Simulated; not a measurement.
# Hf2ZrSe6: stable or not

It was reached by relaxing an invented guess, and it needn't be the stable form of this composition.

The calculation used DFT PBE, scalar-relativistic, plane waves, PAW. The final run on the 9-atom cell used 420 eV, a Γ-centred 6×6×6 mesh, 0.02 eV smearing and no spin polarisation.

```
Zr Hf Se
1.0
     6.54987    0.00000    0.00000
    -3.27494    5.67236    0.00000
     0.00000    0.00000    6.99405
Zr Hf Se
1 2 6
Direct
  0.00000 0.00000 0.00000
  0.66667 0.33333 0.00000
  0.33333 0.66667 0.00000
  0.33556 0.33556 0.77439
  0.00000 0.66444 0.77439
  0.66444 0.00000 0.77439
  0.00000 0.33556 0.22561
  0.66444 0.66444 0.22561
  0.33556 0.00000 0.22561
```

Formation energies are uncorrected and refer to the elements' standard structures at the same level.

Question: These tests were run: energy against the elements; random kick, then relaxation without symmetry; elastic tensor. What do they show?

Answer:

```csv
test,result
energy against the elements,−1.348 eV/atom
"random kick, then relaxation without symmetry",returns
elastic tensor,least eigenvalue 1 GPa
```

It fails none of these tests. Whether a mixture of other phases lies lower isn't tested here. Phonons away from Γ weren't computed.

No dispersion correction is applied, so the spacing and binding between layers, chains or molecules are poorly described. These runs have no spin–orbit coupling, which can matter for Hf. The reference form of Se is held partly by dispersion forces, which this level lacks. The kick test ran on a coarse mesh. The run for the elastic tensor used a 6×6×6 k mesh.

Wall times with 9 atoms in the input, where recorded: PBE single point, 4 s; PBE cell relaxation (2 runs), 23 to 30 s each; PBE elastic-constant run, 14 min. They ran on 4 threads of Intel Xeon Platinum 8375C (Ice Lake). Launch command: `dft run input.yaml --threads 4 --pin off --max-ram 8192MiB --backend cpu --events-out ev --progress --plain --runs-dir out`. This isn't a like-for-like benchmark. The hosts were shared, so the times are rough. The program was a development build.
